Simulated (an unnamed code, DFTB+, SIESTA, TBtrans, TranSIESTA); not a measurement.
# Transport through Li chain with one O atom in line (relaxed at zero bias, lead layers held), part 4 of 6

Which level of theory is enough for the transmission of Li chain with one O atom in line (relaxed at zero bias, lead layers held)? The current runs along the third cell vector; the first and last atoms are layers of the leads.

SIESTA 5.4.2, the unnamed code, TranSIESTA 5.4.2, TBtrans 5.4.2 and DFTB+ 25.1; PBE, numerical atomic orbitals (DZP), PseudoDojo norm-conserving files converted to PSML; other levels are named step by step (the session's first sound run).

So far, conductance (G₀): step 6 (T(E) at 0 V, case PBE, DZP) 4.5e-5. Also open channels of the lead: step 6 0.999.

## (8) Transmission and current under bias, bias 0.5 V

This step: PBE, numerical atomic orbitals (DZP), PseudoDojo norm-conserving files converted to PSML; open system by non-equilibrium Green functions (TBtrans 5.4.2).

The transmission is formed anew from the Hamiltonian under bias, and the current is its integral weighted by the difference of the leads' Fermi functions.

Contents of TBT.fdf:

```
TS.Voltage 0.5 eV
%block TBT.k
  1 0 0 0.0
  0 1 0 0.0
  0 0 1 0.0
%endblock TBT.k
%block TBT.Contour.line
  from -2.0125 eV to 2.0125 eV
  delta 0.025 eV
  method mid-rule
%endblock TBT.Contour.line
TBT.T.Bulk true
TBT.DOS.Gf true
TBT.T.Eig 3
TBT.Elecs.Eta 0.0001 eV
TBT.DOS.A true
TBT.Current.Orb true
%include DEV.fdf
```

Started as:

```console
$ OMP_NUM_THREADS=1 mpirun -n 2 tbtrans TBT.fdf > dzp.tbt0.5.out
```

The log of the run:

```text
[set-up: chosen lines alone; mixer, timer, moment and ruler lines and repeats of a warning are left out throughout]
                           *  WELCOME TO TBtrans  *
reinit: Reading from file TBT.fdf
reinit: System Label: DEV
tbt: Number of transport k-points = 1
tbt: Electronic temperature (reference)             =  300.0000 K
tbt: Voltage                                        =    0.5000 Volts
tbt:           >> Electrodes <<
tbt: >> Left
tbt:   Chemical shift                               =    0.250000 eV
tbt:   Electronic temperature                       =  300.000000 K
tbt:   Electrode self-energy imaginary Eta          =  0.1000E-03 eV
tbt: >> Right
tbt:   Chemical shift                               =   -0.250000 eV
tbt:   Electronic temperature                       =  300.000000 K
tbt:   Electrode self-energy imaginary Eta          =  0.1000E-03 eV
ts:              >> TBtrans contour <<
 Left principal cell is perfect!
 Right principal cell is perfect!
Region (5): [A]-device
  [ 4 -- 8 ]
  [ 1 -- 3 ]
  [ 9 -- 11 ]
Region (2): [TRI] device region
tbt: Estimated file size of DEV.TBT.nc: 1.002 MB
[...]
Currents (ensure entire Fermi function window):
Left -> Right, V [V] / I [A]: 0.500000     V / 0.288791E-08 A
Left -> Right, V [V] / P [W]: 0.500000     V / -.247754E-09 W
```

Numbers from this step:

```
transmission at the Fermi level : 5.07e-5
current                         : 5.78e-9 A, both spins
```

One spin; bias 0.5 V; set to 0 where a lead has no channel. Table of transmission by energy, zero at the mean Fermi level:

```csv
energy (eV),transmission
-2.000,0
-1.800,0
-1.600,0
-1.400,0
-1.200,0
-1.000,0
-0.800,0
-0.600,0
-0.400,6.5e-5
-0.200,1.5e-5
0.000,5.1e-5
0.200,4.3e-4
0.400,0.00118
0.600,0.00226
0.800,0.00382
1.000,0.00640
1.200,0.0110
1.250,0.0116
1.400,1.6e-6
1.600,6.0e-7
1.800,0.00339
2.000,0.00770
```

The current is 5.78 nA for both spins, so I/V is 1.5e-4 G0. TBtrans prints one spin, half of that. It rests on the potential of the step before, which overshoots the leads' levels, so it shares that doubt.

## (9) The open system under bias, bias 1 V

This step: PBE, numerical atomic orbitals (DZP), PseudoDojo norm-conserving files converted to PSML; open system by non-equilibrium Green functions (TranSIESTA 5.4.2).

The bias moves on to 1 V from the last converged density.

Contents of DEV.fdf:

```
SystemLabel DEV
NumberOfAtoms 11
NumberOfSpecies 2
%block ChemicalSpeciesLabel
  1 3 Li
  2 8 O
%endblock ChemicalSpeciesLabel
LatticeConstant 1.0 Ang
%block LatticeVectors
  9.000000 0.000000 0.000000
  0.000000 9.000000 0.000000
  0.000000 0.000000 30.277200
%endblock LatticeVectors
AtomicCoordinatesFormat Ang
%block AtomicCoordinatesAndAtomicSpecies
  4.500000 4.500000 1.475000 1
  4.500000 4.500000 4.425000 1
  4.500000 4.500000 7.375000 1
  4.500000 4.500000 10.205235 1
  4.500000 4.500000 13.491966 1
  4.500000 4.500000 15.138601 2
  4.500000 4.500000 16.785237 1
  4.500000 4.500000 20.071964 1
  4.500000 4.500000 22.902200 1
  4.500000 4.500000 25.852200 1
  4.500000 4.500000 28.802200 1
%endblock AtomicCoordinatesAndAtomicSpecies
XC.Functional GGA
XC.Authors PBE
PAO.BasisSize DZP
PAO.EnergyShift 0.01 Ry
PAO.SplitNorm 0.15
Mesh.Cutoff 300 Ry
ElectronicTemperature 300 K
Spin non-polarized
MaxSCFIterations 120
SCF.MustConverge true
SCF.DM.Tolerance 0.002
SCF.H.Tolerance 0.03 eV
TS.SCF.DM.Tolerance 0.0001
TS.SCF.H.Tolerance 3.675e-04 Ry
SCF.Mixer.Method Pulay
SCF.Mixer.Weight 0.1
SCF.Mixer.History 4
WriteMullikenPop 1
PAO.Polarization.NonPerturbative true
%block kgrid.MonkhorstPack
  1 0 0 0.0
  0 1 0 0.0
  0 0 5 0.0
%endblock kgrid.MonkhorstPack
%block TS.Elecs
  Left
  Right
%endblock TS.Elecs
%block TS.Elec.Left
  HS ELEC.TSHS
  DM-init bulk
  chemical-potential Left
  semi-inf-direction -A3
  electrode-position 1
  bulk true
  Eta 0.0001 eV
  Out-of-core true
  tbt.Out-of-core false
%endblock TS.Elec.Left
%block TS.Elec.Right
  HS ELEC.TSHS
  DM-init bulk
  chemical-potential Right
  semi-inf-direction +A3
  electrode-position end -1
  bulk true
  Eta 0.0001 eV
  Out-of-core true
  tbt.Out-of-core false
%endblock TS.Elec.Right
%block TS.ChemPots
  Left
  Right
%endblock TS.ChemPots
%block TS.ChemPot.Left
  mu V/2
  contour.eq
    begin
      C-Left
      T-Left
    end
%endblock TS.ChemPot.Left
%block TS.Contour.C-Left
  part circle
  from -70.0 eV + V/2 to -10 kT + V/2
  points 40
  method g-legendre
%endblock TS.Contour.C-Left
%block TS.Contour.T-Left
  part tail
  from prev to inf
  points 10
  method g-fermi
%endblock TS.Contour.T-Left
%block TS.ChemPot.Right
  mu -V/2
  contour.eq
    begin
      C-Right
      T-Right
    end
%endblock TS.ChemPot.Right
%block TS.Contour.C-Right
  part circle
  from -70.0 eV - V/2 to -10 kT - V/2
  points 40
  method g-legendre
%endblock TS.Contour.C-Right
%block TS.Contour.T-Right
  part tail
  from prev to inf
  points 10
  method g-fermi
%endblock TS.Contour.T-Right
TS.Elecs.Neglect.Principal true
TS.Contours.Eq.Pole 2.5 eV
%block TS.Contours.nEq
  neq
%endblock TS.Contours.nEq
%block TS.Contour.nEq.neq
  part line
  from -|V|/2 - 5 kT to |V|/2 + 5 kT
  delta 0.02 eV
  method mid-rule
%endblock TS.Contour.nEq.neq
SaveElectrostaticPotential true
DM.UseSaveDM true
SolutionMethod transiesta
TS.Voltage 1.0 eV
TS.SCF.dQ.Converge false
TS.Contours.nEq.Eta 0.005 eV
```

Started as:

```console
$ OMP_NUM_THREADS=1 mpirun -n 2 siesta DEV.fdf > dzp.scf1.out
```

The log of the run:

```text
[...]
initatomlists: Number of atoms, orbitals, and projectors:     11    73    93
siesta: k-grid: Number of k-points = 3
ts: Voltage                                         =    1.0000 Volts
Attempting to read DM, EDM from TSDE file... Succeeded...
InitMesh: MESH = 96 x 96 x 320 = 2949120
[...]
iscf     Eharris(eV)        E_KS(eV)     FreeEng(eV)     dDmax    Ef(eV) dHmax(eV)
[...]
ts-scf:   42    -2481.711104    -2481.705679    -2481.705679  0.001616 -3.322031  0.001375
ts-q:    17.535     8.485     0.540     8.485     0.548  0.109E+00
[...]
ts-q:    17.535     8.485     0.541     8.485     0.548  0.109E+00
ts-scf:   45    -2481.705408    -2481.705458    -2481.705458  0.000030 -3.322031  0.000479
[...]
SCF Convergence by DM+H criterion
max |DM_out - DM_in|         :     0.0000296902
max |H_out - H_in|      (eV) :     0.0004790135
     Q(TS) - Q(dev)          :     0.1087059748
SCF cycle converged after 45 iterations
Total charge                  [Q]  :     36.10871
Excess charge                [dQ]  :  1.08706E-01
siesta:         Total =   -2397.178990
siesta:         Fermi =      -3.322031
dhscf: Vacuum level (max, mean) =    0.689190    0.105756 eV
Job completed
```

This step gave:

```yaml
excess_charge_of_the_open_region: 0.109 e
```

Electrostatic, mean over the points within 1.5 Å of the atoms' projections. The potential energy less that at 0 V, bias 1 V by z:

```csv
z (Å),"potential energy less that at 0 V, bias 1 V (eV)"
0,0.500
1,0.494
2,0.488
3,0.482
4,0.475
5,0.469
6,0.462
7,0.454
8,0.445
9,0.479
10,0.603
11,0.716
12,0.648
13,0.343
14,0.00518
15,-0.123
16,-0.212
17,-0.358
18,-0.545
19,-0.634
20,-0.596
21,-0.515
22,-0.473
23,-0.469
24,-0.471
25,-0.476
26,-0.480
27,-0.485
28,-0.490
29,-0.496
30,-0.502
```

The open region is not held to a fixed charge; it ends 0.11 electron over neutrality, which is much: levels can be shifted. The potential overshoots the leads' levels inside the junction.

## (10) Transmission and current under bias, bias 1 V

This step: PBE, numerical atomic orbitals (DZP), PseudoDojo norm-conserving files converted to PSML; open system by non-equilibrium Green functions (TBtrans 5.4.2).

TBT.fdf, as its differences from that of step 8:

```diff
@@ -1,2 +1,2 @@
-TS.Voltage 0.5 eV
+TS.Voltage 1.0 eV
 %block TBT.k
```

Started as:

```console
$ OMP_NUM_THREADS=1 mpirun -n 2 tbtrans TBT.fdf > dzp.tbt1.out
```

The log of the run:

```text
[set-up: chosen lines alone; mixer, timer, moment and ruler lines and repeats of a warning are left out throughout]
                           *  WELCOME TO TBtrans  *
reinit: Reading from file TBT.fdf
reinit: System Label: DEV
tbt: Number of transport k-points = 1
tbt: Electronic temperature (reference)             =  300.0000 K
tbt: Voltage                                        =    1.0000 Volts
tbt:           >> Electrodes <<
tbt: >> Left
tbt:   Chemical shift                               =    0.500000 eV
tbt:   Electronic temperature                       =  300.000000 K
[...]
tbt: >> Right
tbt:   Chemical shift                               =   -0.500000 eV
tbt:   Electronic temperature                       =  300.000000 K
tbt:   Electrode self-energy imaginary Eta          =  0.1000E-03 eV
ts:              >> TBtrans contour <<
 Left principal cell is perfect!
 Right principal cell is perfect!
Region (5): [A]-device
  [ 4 -- 8 ]
  [ 1 -- 3 ]
  [ 9 -- 11 ]
Region (2): [TRI] device region
tbt: Estimated file size of DEV.TBT.nc: 1.002 MB
[...]
Currents (ensure entire Fermi function window):
Left -> Right, V [V] / I [A]:  1.00000     V / 0.108436E-07 A
Left -> Right, V [V] / P [W]:  1.00000     V / -.132320E-08 W
```

This step gave:

| Quantity | Value |
| --- | --- |
| transmission at the Fermi level | 1.59e-5 |
| current | 2.17e-8 A, both spins |

One spin; bias 1 V; set to 0 where a lead has no channel. Transmission against energy, zero at the mean Fermi level:

```csv
energy (eV),transmission
-2.000,0
-1.900,0
-1.800,0
-1.700,0
-1.600,0
-1.500,0
-1.400,0
-1.300,0
-1.200,0
-1.100,0
-1.000,0
-0.900,0
-0.800,0
-0.700,0
-0.600,0
-0.500,0
-0.400,0
-0.300,0
-0.200,7.6e-6
-0.100,1.6e-7
0.000,1.6e-5
0.100,9.4e-5
0.200,2.7e-4
0.300,5.7e-4
0.400,0.00102
0.500,0.00162
0.600,0.00240
0.700,0.00342
0.800,0.00481
0.900,0.00680
1.000,0.00941
1.100,2.6e-6
1.200,6.8e-7
1.300,3.5e-7
1.400,2.4e-7
1.500,1.9e-7
1.600,1.8e-7
1.700,2.0e-7
1.800,2.8e-7
1.900,6.4e-7
2.000,0.00172
```

The current is 21.7 nA for both spins, so I/V is 2.8e-4 G0. TBtrans prints one spin, half of that. It rests on the potential of the step before, which overshoots the leads' levels, so it shares that doubt.

## (11) The I-V curve

This step: PBE, numerical atomic orbitals (DZP), PseudoDojo norm-conserving files converted to PSML; open system by non-equilibrium Green functions (SIESTA post-processed).

The currents of all voltages are gathered, beside the estimate that a fixed zero-bias T(E) would give.

Current through one cell, both spins against bias:

```csv
bias (V),self-consistent (nA),from the zero-bias transmission (nA)
0.000,0,0
0.500,5.78,4.78
1.000,21.7,23.8
```

## (12) Self-consistent junction, 0 V, case basis SZP

This step: PBE, numerical atomic orbitals (SZP), PseudoDojo norm-conserving files converted to PSML; open system by non-equilibrium Green functions (TranSIESTA 5.4.2).

Changed here: basis SZP. A smaller basis is cheaper as a rule and a larger one more complete; the conductance shows what that is worth. The electrode was run again at this level first.

DEV.fdf, as its differences from that of step 9:

```diff
@@ -29,3 +29,3 @@
 XC.Authors PBE
-PAO.BasisSize DZP
+PAO.BasisSize SZP
 PAO.EnergyShift 0.01 Ry
@@ -35,3 +35,3 @@
 Spin non-polarized
-MaxSCFIterations 120
+MaxSCFIterations 200
 SCF.MustConverge true
@@ -40,6 +40,6 @@
 TS.SCF.DM.Tolerance 0.0001
-TS.SCF.H.Tolerance 3.675e-04 Ry
+TS.SCF.H.Tolerance 2.205e-04 Ry
 SCF.Mixer.Method Pulay
 SCF.Mixer.Weight 0.1
-SCF.Mixer.History 4
+SCF.Mixer.History 10
 WriteMullikenPop 1
@@ -135,3 +135,3 @@
 SolutionMethod transiesta
-TS.Voltage 1.0 eV
+TS.Voltage 0 eV
 TS.SCF.dQ.Converge false
```

Started as:

```console
$ OMP_NUM_THREADS=1 mpirun -n 2 siesta DEV.fdf > szp.scf0.out
```

The log of the run:

```text
[...]
initatomlists: Number of atoms, orbitals, and projectors:     11    59    93
siesta: k-grid: Number of k-points = 3
ts: Voltage                                         =    0.0000 Volts
Attempting to read DM, EDM from TSDE file... Failed...
Attempting to read DM from file... Failed...
InitMesh: MESH = 96 x 96 x 320 = 2949120
[...]
iscf     Eharris(eV)        E_KS(eV)     FreeEng(eV)     dDmax    Ef(eV) dHmax(eV)
[...]
ts-scf:   12    -2481.734943    -2481.753388    -2481.753388  0.002178 -3.380653  0.018575
[...]
ts-q:    17.536     8.484     0.554     8.484     0.554  0.128E+00
ts-scf:   15    -2481.749991    -2481.749514    -2481.749514  0.000032 -3.380653  0.001778
[...]
SCF Convergence by DM+H criterion
max |DM_out - DM_in|         :     0.0000321724
max |H_out - H_in|      (eV) :     0.0017783523
     Q(TS) - Q(dev)          :     0.1276972845
SCF cycle converged after 15 iterations
Total charge                  [Q]  :     36.12770
Excess charge                [dQ]  :  1.27697E-01
siesta:         Total =   -2396.613650
siesta:         Fermi =      -3.380653
dhscf: Vacuum level (max, mean) =    0.754198    0.148062 eV
Job completed
```

Numbers from this step:

```
orbitals                         : 59
excess charge of the open region : 0.128 e
```

The open region is not held to a fixed charge; it ends 0.13 electron over neutrality, which is much: levels can be shifted.

## (13) T(E) at 0 V, case basis SZP

This step: PBE, numerical atomic orbitals (SZP), PseudoDojo norm-conserving files converted to PSML; open system by non-equilibrium Green functions (TBtrans 5.4.2).

TBT.fdf, as its differences from that of step 10:

```diff
@@ -1,2 +1,2 @@
-TS.Voltage 1.0 eV
+TS.Voltage 0 eV
 %block TBT.k
```

Started as:

```console
$ OMP_NUM_THREADS=1 mpirun -n 2 tbtrans TBT.fdf > szp.tbt0.out
```

The log of the run:

```text
[set-up: chosen lines alone; mixer, timer, moment and ruler lines and repeats of a warning are left out throughout]
                           *  WELCOME TO TBtrans  *
reinit: Reading from file TBT.fdf
reinit: System Label: DEV
tbt: Number of transport k-points = 1
tbt: Electronic temperature (reference)             =  300.0000 K
tbt: No applied bias
tbt:           >> Electrodes <<
tbt: >> Left
tbt:   Chemical shift                               =    0.000000 eV
tbt:   Electronic temperature                       =  300.000000 K
[...]
tbt: >> Right
tbt:   Chemical shift                               =    0.000000 eV
tbt:   Electronic temperature                       =  300.000000 K
tbt:   Electrode self-energy imaginary Eta          =  0.1000E-03 eV
ts:              >> TBtrans contour <<
 Left principal cell is perfect!
 Right principal cell is perfect!
Region (5): [A]-device
  [ 4 -- 8 ]
  [ 1 -- 3 ]
  [ 9 -- 11 ]
Region (3): [TRI] device region
tbt: Estimated file size of DEV.TBT.nc: 707.105 kB
[...]
Currents (ensure entire Fermi function window):
Left -> Right, V [V] / I [A]:  0.00000     V /  0.00000     A
Left -> Right, V [V] / P [W]:  0.00000     V /  0.00000     W
```

One spin; set to 0 where a lead has no channel. Table of transmission by energy, zero at the Fermi level:

energy (eV), transmission and a bar:
```
   -2.000     0.0000 
   -1.900     0.0000 
   -1.800     0.0000 
   -1.700     0.0000 
   -1.600     0.0000 
   -1.500     0.0000 
   -1.400     0.0000 
   -1.300     0.0000 
   -1.200     0.0000 
   -1.100     0.0000 
   -1.000     0.0000 
   -0.900     0.0000 
   -0.800     0.0000 
   -0.700     0.0000 
   -0.600     0.0000 
   -0.500     0.0000 
   -0.400     0.0000 
   -0.300     0.0000 
   -0.200     0.0000 
   -0.100     0.0001 
    0.000     0.0002 
    0.100     0.0004 
    0.200     0.0007 #
    0.300     0.0011 #
    0.400     0.0015 ##
    0.500     0.0021 ##
    0.600     0.0027 ###
    0.700     0.0034 ####
    0.800     0.0044 #####
    0.900     0.0057 #######
    1.000     0.0074 #########
    1.100     0.0099 ############
    1.200     0.0134 ################
    1.300     0.0184 ######################
    1.400     0.0243 #############################
    1.450     0.0255 ##############################
    1.500     0.0188 ######################
    1.600     0.0031 ####
    1.700     0.0056 #######
    1.800     0.0079 #########
    1.900     0.0101 ############
    2.000     0.0123 ##############
```

The conductance is 2.0e-4 G0, 4.5 times that of the case PBE, DZP. At the Fermi level one eigenchannel carries it, with T = 1.9e-4. The thermopower is negative, since T(E) rises through the Fermi level.

(Continued in part 5 of 6.)

[Logs are printed without paths, hosts, clocks, repeated set-up lines and the standing remarks that a program may print on its own settings, such as how far it seeks lower states.]

[Hosts, paths, dates, database ids (printed as entryN), source tags and the programs' standing remarks are cut or masked in the printed files.]

[The hand estimate by Mott's formula is printed only where it lies within 25 % of the full integral.]
